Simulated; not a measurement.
Input

```yaml
crystal:
  lattice:
    - [9.3013661318, 0.0, 0.0]
    - [0.0, 9.3013661318, 0.0]
    - [0.0, 0.0, 9.3013661318]
  atoms:
    - { symbol: Rb, position: [0.0, 0.0, 1.0] }
    - { symbol: Rb, position: [0.5, 0.5, 0.5] }
    - { symbol: Rb, position: [0.25, 0.0, 0.5] }
    - { symbol: Rb, position: [0.75, 1.0, 0.5] }
    - { symbol: Rb, position: [0.5, 0.25, 0.0] }
    - { symbol: Rb, position: [0.5, 0.75, 1.0] }
    - { symbol: Rb, position: [1.0, 0.5, 0.25] }
    - { symbol: Rb, position: [1.0, 0.5, 0.75] }
hamiltonian:
  xc: revpbe
  pseudopotentials:
    kind: paw
    paw:
      Rb: "pseudopotentials/Rb.paw"
basis:
  ecutwfc: 420
  fft_grid_basis: typed
kpoints:
  mp_grid: { grid: [4, 4, 4], shift: [0, 0, 0] }
magnetization:
  spin_polarized: false
scf:
  occupations: { method: fermi_dirac, width: 0.1 }
```

Output

```
Engine: dft, aarch64-unknown-linux-gnu
Pseudopotentials: kind: paw
Pseudopotential: Rb, paw, valence charge 9, recommended cutoff 420 eV (normal) 
Functional definition: revPBE
  parameter kappa = 1.245
  parameter beta = 0.06672455060314922
  exchange = pbe_x(kappa = kappa, mu = beta*pi^2/3)
  correlation = pbe_c(beta = beta)
Crystal: 8 atoms, lattice volume = 804.712 Å³
Basis set: ecut = 420 eV, 15659 PW (Γ)
Bands: 44, of which v1, the nominal top of the filled ones, is band 36 counted from 1 (35 counted from 0)
Symmetry: 48 space group operations
Space group: Pm-3n (ITA 223), of the structure as read, at distance tolerance 9.3e-5 Å
k-points: 10 of 64
Non-local potential: Rb, projectors of the file, l = 0: 3, l = 1: 2, l = 2: 2
PAW form: soft (Blöchl's): semilocal exchange-correlation on the pseudo side does not see the compensation charge
PAW frozen core: Rb, regenerated for the run's functional, and the local potential with it (the file was generated under x = pbe(κ = 0.804, μ = 0.2195149727645171), c = pbe(β = 0.06672455060314922))
PAW one-centre angular grid: Rb, 110 points (default); XC on 64 Gauss nodes
Initial density: superposition of atomic densities (neutral atoms: chi_scale 0, normalization atom), corrected by the library's trained network
Initial wavefunctions: pseudopotential atomic-orbital guess
Functional: x = revpbe(κ = 1.245, μ = 0.2195149727645171), c = pbe(β = 0.06672455060314922)
SCF iter   1: F=—  HF=-26177.604401 eV  |F-HF|=—  |Δ(HF+E_count)|=         —  Δρ=7.21e-4  dr2=3.30e-3  ethr=1.77e-3  ⟨swp⟩=13.9  Hψ=2160  notcnv=0
SCF iter   2: F=—  HF=-26177.609080 eV  |F-HF|=—  |Δ(HF+E_count)|=   4.68e-3  Δρ=5.39e-4  dr2=1.91e-3  ethr=4.58e-6  ⟨swp⟩=3.2  Hψ=968  notcnv=0
SCF iter   3: F=—  HF=-26177.610656 eV  |F-HF|=—  |Δ(HF+E_count)|=   1.58e-3  Δρ=1.59e-4  dr2=1.57e-4  ethr=2.65e-6  ⟨swp⟩=3.0  Hψ=881  notcnv=0
SCF iter   4: F=—  HF=-26177.610731 eV  |F-HF|=—  |Δ(HF+E_count)|=   7.44e-5  Δρ=8.67e-5  dr2=6.94e-5  ethr=2.19e-7  ⟨swp⟩=2.0  Hψ=483  notcnv=0
SCF iter   5: F=—  HF=-26177.611181 eV  |F-HF|=—  |Δ(HF+E_count)|=   4.51e-4  Δρ=1.83e-5  dr2=6.31e-6  ethr=9.64e-8  ⟨swp⟩=3.1  Hψ=846  notcnv=0
SCF iter   6: F=—  HF=-26177.611185 eV  |F-HF|=—  |Δ(HF+E_count)|=   3.43e-6  Δρ=5.75e-6  dr2=9.32e-7  ethr=8.76e-9  ⟨swp⟩=3.0  Hψ=881  notcnv=0
SCF iter   7: F=—  HF=-26177.611185 eV  |F-HF|=—  |Δ(HF+E_count)|=   2.56e-7  Δρ=2.35e-6  dr2=2.33e-7  ethr=1.29e-9  ⟨swp⟩=2.0  Hψ=492  notcnv=0
SCF iter   8: F=-26177.611185 eV  HF=-26177.611185 eV  |F-HF|=1.46e-8  |Δ(HF+E_count)|=   5.33e-8  Δρ=1.08e-6  dr2=3.88e-8  ethr=1.39e-10  ⟨swp⟩=3.0  Hψ=879  notcnv=0
SCF 1 converged in 8 iterations: F = -26177.611185 eV  dr2 = 3.88e-8
SCF converged after 8 iterations
Free energy (F): -26177.611185 eV
Harris-Foulkes:  -26177.611185 eV  (|F-HF|=1.46e-8)
Internal energy: -26177.383302 eV  (E = F + TS)
E sigma→0 (E₀):  -26177.497243 eV
Entropy (-TS):   -0.227883 eV (-28.485 meV/atom)
Fermi energy:    1.661819 eV
--- Per-component energies (eV) ---
  E_band       = -979.535632
  E_kinetic    = 1526.037064
  E_local      = -5841.469303  (includes V_loc(G=0)·N_el)
  E_nonlocal   = 1381.514755
  E_hartree    = 1663.636995
  E_xc         = -1037.565759
  E_vxc        = -1081.777409  (∫ρ·V_xc dr)
  E_paw        = -20978.260515  (= ΣΔE_a)
  E_vpaw       = -291.112513  (= ΣTr[D̂ρ^β])
  E_aug_tail   = -0.000006  (compensation charges beyond the density's cutoff)
  E_ewald      = -2890.897978
  E_core_change = -0.378554  (= ΣΔE_core)
  E_smearing   = -0.227883  (= −TS)
  E_closure    = 0.000000  (closes the sum)
  Σ components = -26177.611185   (vs F -26177.611185, Δ=0.00e0)
```

Launched by

```sh
dft run input.yaml --threads 4 --pin off --max-ram 8192MiB --backend cpu --events-out ev --progress --plain --runs-dir out
```

On 4 threads of Arm Neoverse V1 (shared host) this took about 4.9 s of wall time and 19 s of CPU time, with 1.2 GiB at the peak.
